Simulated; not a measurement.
All numbers below come from an electronic-structure code, DFT PBE, scalar-relativistic, plane waves, PAW, and for the lanthanide a 4f-in-core norm-conserving potential. All cells share a 660 eV cutoff and Γ-centred k meshes spaced at most about 0.3 Å⁻¹ (2π included). No spin polarisation.

All energies are static (0 K, no zero-point motion).

Task: Order these relaxed structures of PrYSe₃ by energy, lowest first, with the energy over the lowest of them.
A.

```cif
data_structure
_symmetry_space_group_name_H-M 'R-3c:H'
_symmetry_Int_Tables_number 167
_cell_length_a 7.6669
_cell_length_b 7.6669
_cell_length_c 18.9825
_cell_angle_alpha 90.000
_cell_angle_beta 90.000
_cell_angle_gamma 120.000
_cell_volume 966.32
loop_
_atom_site_label
_atom_site_type_symbol
_atom_site_symmetry_multiplicity
_atom_site_Wyckoff_symbol
_atom_site_fract_x
_atom_site_fract_y
_atom_site_fract_z
_atom_site_occupancy
Pr1 Pr 6 b 0.00000 0.00000 0.50000 1
Y1 Y 6 a 0.33333 0.66667 0.41667 1
Se1 Se 18 e 0.97815 0.66667 0.41667 1
```

B.

```cif
data_structure
_symmetry_space_group_name_H-M 'P3m1'
_symmetry_Int_Tables_number 156
_cell_length_a 4.6510
_cell_length_b 4.6510
_cell_length_c 7.5856
_cell_angle_alpha 90.000
_cell_angle_beta 90.000
_cell_angle_gamma 120.000
_cell_volume 142.11
loop_
_atom_site_label
_atom_site_type_symbol
_atom_site_symmetry_multiplicity
_atom_site_Wyckoff_symbol
_atom_site_fract_x
_atom_site_fract_y
_atom_site_fract_z
_atom_site_occupancy
Pr1 Pr 1 a 0.00000 0.00000 0.34431 1
Y1 Y 1 c 0.66667 0.33333 0.86979 1
Se1 Se 1 b 0.33333 0.66667 0.10608 1
Se2 Se 1 a 0.00000 0.00000 0.76333 1
Se3 Se 1 c 0.66667 0.33333 0.48249 1
```

Result: B (0 meV/atom), A (176 meV/atom). Forms: B P3m1; A R-3c. Counting Se atoms around Pr and Y (those within 1.25 times the shortest such distance or 1.15 times the sum of covalent radii, 1.27 where that leaves under three; a plus sign parts nearer from farther groups): B has Pr 3+4, Y 4+3; A has Pr 6, Y 3. Both come from invented guesses. The lowest form computed isn't among them: it has space group Pm (No. 6), 36.2 Å³/atom and lies 10 meV/atom below the best shown.

Cells relaxed within their symmetry can be saddle points. Some types were kept out of the candidates beforehand, so the set may lack a known form.

The lanthanide is trivalent by construction, without f bands, f moments or other valences.
